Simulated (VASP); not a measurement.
# W₁₂C₅: nudged elastic band

W₁₂C₅, defect, 17 atoms in the cell. PBE, nudged elastic band; PAW potentials W_sv, C (PBE set).

Path: a C atom hops into a neighbouring C vacancy; Moving images: 1.

## Input

INCAR.step1:
```
PREC = Normal
ENCUT = 400
EDIFF = 1E-6
ISMEAR = 1
SIGMA = 0.1
LREAL = False
LASPH = True
NELM = 100
ALGO = Normal
LWAVE = False
LCHARG = False
IBRION = 2
NSW = 100
ISIF = 2
EDIFFG = -0.02
POTIM = 0.5
KPAR = 8
```

INCAR.step3:
```
PREC = Normal
ENCUT = 400
EDIFF = 1E-6
ISMEAR = 1
SIGMA = 0.1
LREAL = False
LASPH = True
NELM = 100
ALGO = Normal
LWAVE = False
LCHARG = False
IBRION = 1
POTIM = 0.3
NSW = 200
EDIFFG = -0.05
SPRING = -5
IMAGES = 1
KPAR = 8
```

KPOINTS:
```
k-points
0
Gamma
  4 3 4
```

00/POSCAR:
```
W12C5
1.0
    6.1400912840      0.0000000000      0.0000000000
   -4.6050684630      7.9762125501      0.0000000000
    0.0000000000      0.0000000000      4.6784280000
W C
12 5
Direct
    0.3222204309      0.1065266108      0.2533431239
    0.3311935466      0.4413487569      0.2548778594
    0.3339920863      0.7796547773      0.2536131797
    0.8374521875      0.1068845065      0.2531784335
    0.8310124182      0.4429022294      0.2556194917
    0.8388718610      0.7851536649      0.2521135314
    0.1611281390      0.2148463351      0.7478864686
    0.1689875818      0.5570977706      0.7443805083
    0.1625478124      0.8931154935      0.7468215665
    0.6660079137      0.2203452227      0.7463868203
    0.6688064534      0.5586512431      0.7451221406
    0.6777795691      0.8934733892      0.7466568761
    0.9997670354      0.3313444837      0.9986560039
    0.0002329646      0.6686555163      0.0013439961
    0.5000000000      0.0000000000      0.0000000000
    0.4966560782      0.3307814848      0.9973505423
    0.5033439218      0.6692185152      0.0026494577
```

01/POSCAR:
```
W12C5
1.0
    6.1400912840      0.0000000000      0.0000000000
   -4.6050684630      7.9762125501      0.0000000000
    0.0000000000      0.0000000000      4.6784280000
W C
12 5
Direct
    0.3357807121      0.1174134306      0.2514773740
    0.3343449317      0.4579374394      0.2520699411
    0.3306713359      0.7855551348      0.2537508773
    0.7848964312      0.1059399594      0.3295533155
    0.8367998766      0.4523182503      0.2547818081
    0.8352150904      0.7903333539      0.2540585610
    0.2149963649      0.2469650182      0.6709490421
    0.1652840981      0.5625753642      0.7459269296
    0.1630890780      0.9004513935      0.7453903608
    0.6640099463      0.2355254220      0.7484308719
    0.6691691850      0.5674243580      0.7464205955
    0.6657379229      0.8951089101      0.7474965531
    0.9988766629      0.1760848857      0.9996498990
    0.0002075311      0.6756934586     -0.0000040309
    0.4912866040      0.0072975714      0.0002341930
    0.5083927057      0.3455665771      0.9997892840
    0.5012415233      0.6778094728      0.0000244248
```

02/POSCAR:
```
W12C5
1.0
    6.1400912840      0.0000000000      0.0000000000
   -4.6050684630      7.9762125501      0.0000000000
    0.0000000000      0.0000000000      4.6784280000
W C
12 5
Direct
    0.3339920718      0.1325959536      0.2536131899
    0.3222204534      0.4594677906      0.2533431443
    0.3311935634      0.7942899389      0.2548778579
    0.8388718522      0.1380948253      0.2521135220
    0.8374521941      0.4598256908      0.2531784334
    0.8310124144      0.7958434110      0.2556194970
    0.1625478059      0.2460566621      0.7468215666
    0.1611281478      0.5677875276      0.7478864780
    0.1689875855      0.9100389420      0.7443805030
    0.6777795466      0.2464145622      0.7466568557
    0.6660079282      0.5732863994      0.7463868101
    0.6688064366      0.9115924141      0.7451221421
    1.0002329602      0.0215966995      1.0013440058
   -0.0002329602      0.6842856535     -0.0013440058
    0.5033439092      0.0221596819      0.0026494661
    0.5000000000      0.3529411764      1.0000000000
    0.4966560908      0.6837226711     -0.0026494661
```

POSCAR.step1:
```
W12C5
1.0
    6.1400912840      0.0000000000      0.0000000000
   -4.6050684630      7.9762125501      0.0000000000
    0.0000000000      0.0000000000      4.6784280000
W C
12 5
Direct
    0.3333333334      0.1111111111      0.2536690000
    0.3333333334      0.4444444444      0.2536690000
    0.3333333334      0.7777777778      0.2536690000
    0.8333333333      0.1111111111      0.2536690000
    0.8333333333      0.4444444444      0.2536690000
    0.8333333333      0.7777777778      0.2536690000
    0.1666666667      0.2222222222      0.7463310000
    0.1666666667      0.5555555556      0.7463310000
    0.1666666666      0.8888888889      0.7463310000
    0.6666666666      0.2222222222      0.7463310000
    0.6666666666      0.5555555556      0.7463310000
    0.6666666666      0.8888888889      0.7463310000
    0.0000000000      0.3333333333      0.0000000000
    0.0000000000      0.6666666667      0.0000000000
    0.5000000000      0.0000000000      0.0000000000
    0.5000000000      0.3333333333      0.0000000000
    0.5000000000      0.6666666667      0.0000000000
```

POSCAR.step2:
```
W12C5
1.0
    6.1400912840      0.0000000000      0.0000000000
   -4.6050684630      7.9762125501      0.0000000000
    0.0000000000      0.0000000000      4.6784280000
W C
12 5
Direct
    0.3333333334      0.1111111111      0.2536690000
    0.3333333334      0.4444444444      0.2536690000
    0.3333333334      0.7777777778      0.2536690000
    0.8333333333      0.1111111111      0.2536690000
    0.8333333333      0.4444444444      0.2536690000
    0.8333333333      0.7777777778      0.2536690000
    0.1666666667      0.2222222222      0.7463310000
    0.1666666667      0.5555555556      0.7463310000
    0.1666666666      0.8888888889      0.7463310000
    0.6666666666      0.2222222222      0.7463310000
    0.6666666666      0.5555555556      0.7463310000
    0.6666666666      0.8888888889      0.7463310000
    0.0000000000      0.0000000000      0.0000000000
    0.0000000000      0.6666666667      0.0000000000
    0.5000000000      0.0000000000      0.0000000000
    0.5000000000      0.3333333333      0.0000000000
    0.5000000000      0.6666666667      0.0000000000
```

Commands (each step's output is kept before the next begins):
```
cat potpaw_PBE.64/W_sv/POTCAR potpaw_PBE.64/C/POTCAR > POTCAR
cp INCAR.step1 INCAR
cp POSCAR.step1 POSCAR
mpirun -np 8 vasp_std > vasp.out
cp POSCAR.step2 POSCAR
mpirun -np 8 vasp_std > vasp.out
# 00 and 02 hold the relaxed ends, the second shifted as a whole so that the mean position stays; the images between are interpolated (pair-distance (IDPP))
cp INCAR.step3 INCAR
mpirun -np 8 vasp_std > vasp.out
```

## Result

- Barrier (eV): 3.754
- Barrier of the reverse step (eV): 3.754
- Energy of the second end over the first (eV): 0.000
- Top of the path (share of its length): 0.50
- Length of the path (Å): 3.31
- Steps of the band: 10
- Ionic steps, all stages: 26
- Electronic steps, all stages: 232

Energy along the relaxed band:

| Image | Distance along the path (Å) | Energy above the first end (eV) | Slope along the path (eV/Å) | Largest force across the path (eV/Å) |
|---|---|---|---|---|
| 0 | 0.000 | 0.000 | relaxed end |  |
| 1 | 1.655 | 3.754 | -0.001 | 0.040 |
| 2 | 3.309 | 0.000 | relaxed end |  |

The cell is W2C (18 atoms) with one C atom missing.

The two ends have the same energy within 0.01 eV.

Limits: the cell holds 17 atoms, so the vacancy or interstitial meets its own images and the barrier isn't that of a lone defect; the middle image stays on the straight, symmetric line between the sites; a way around it wasn't tried; a single image in the middle can't show two humps with a dip between them, and says nothing of the springs.

VASP 6.6.1 took 562 s on 8 cores (AMD EPYC 9R45 (Zen 5)), a shared host.
